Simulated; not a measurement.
# BaSrO2: the cost of one run

Program: an electronic-structure code. Level of theory: DFT PBEsol, scalar-relativistic, plane waves, PAW. These are calculated values, not measurements.

## (1) The system as given

Symmetry: R-3m, No. 166, trigonal system. The conventional cell has a = 3.821 Å, b = 3.821 Å, c = 18.771 Å, α = 90.00°, β = 90.00°, γ = 120.00°. Ba (site symmetry -3m) is surrounded by 6 O at 2.77 Å. Sr (site symmetry -3m) is surrounded by 6 O at 2.65 Å. Around O (site symmetry 3m) lie 3 Sr at 2.65 Å and 3 Ba at 2.77 Å.

Coordinates:

```
CELL_PARAMETERS angstrom
1.91058 1.10307 6.25699
-1.91058 1.10307 6.25699
0.00000 -2.20615 6.25699
ATOMIC_POSITIONS crystal
Ba 0.00000 0.00000 0.00000
Sr 0.50000 0.50000 0.50000
O 0.75550 0.75550 0.75550
O 0.24450 0.24450 0.24450
```

The structure comes from the Materials Project (structure only).

## (2) A change within the space group

What differs from the listed cell: strain xx, yy, zz, yz, xz, xy = +3.8, +3.8, -2.2, +0.0, +0.0, +0.0 %; atoms moved by 0.25 Å root mean square, at most 0.35 Å.

File input.yaml:

```yaml
crystal:
  lattice:
    - [1.9839093778, 1.1454106133, 6.1217117975]
    - [-1.9839093778, 1.1454106133, 6.1217117975]
    - [0.0, -2.2908212266, 6.1217117975]
  atoms:
    - { symbol: Ba, position: [0.0, 0.0, 0.0] }
    - { symbol: Sr, position: [0.5, 0.5, 0.5] }
    - { symbol: O, position: [0.736665878, 0.736665878, 0.736665878] }
    - { symbol: O, position: [0.263334122, 0.263334122, 0.263334122] }
basis:
  ecutwfc: 420
kpoints:
  mp_grid: { grid: [9, 9, 9] }
hamiltonian:
  xc: pbesol
scf:
  occupations: { method: gaussian, width: 0.02 }
output:
  forces: true
  stress: true
  eigenvalues: true
```

The run is started by

```
> dft run input.yaml --threads 1 --pin off --max-ram 1331MiB --backend cpu --events-out ev --progress --plain --runs-dir out
```

Q: Estimate wall time and peak memory on 1 thread of an x86-64 CPU, shared host.

About 21 s, with a peak of 0.44 GiB.
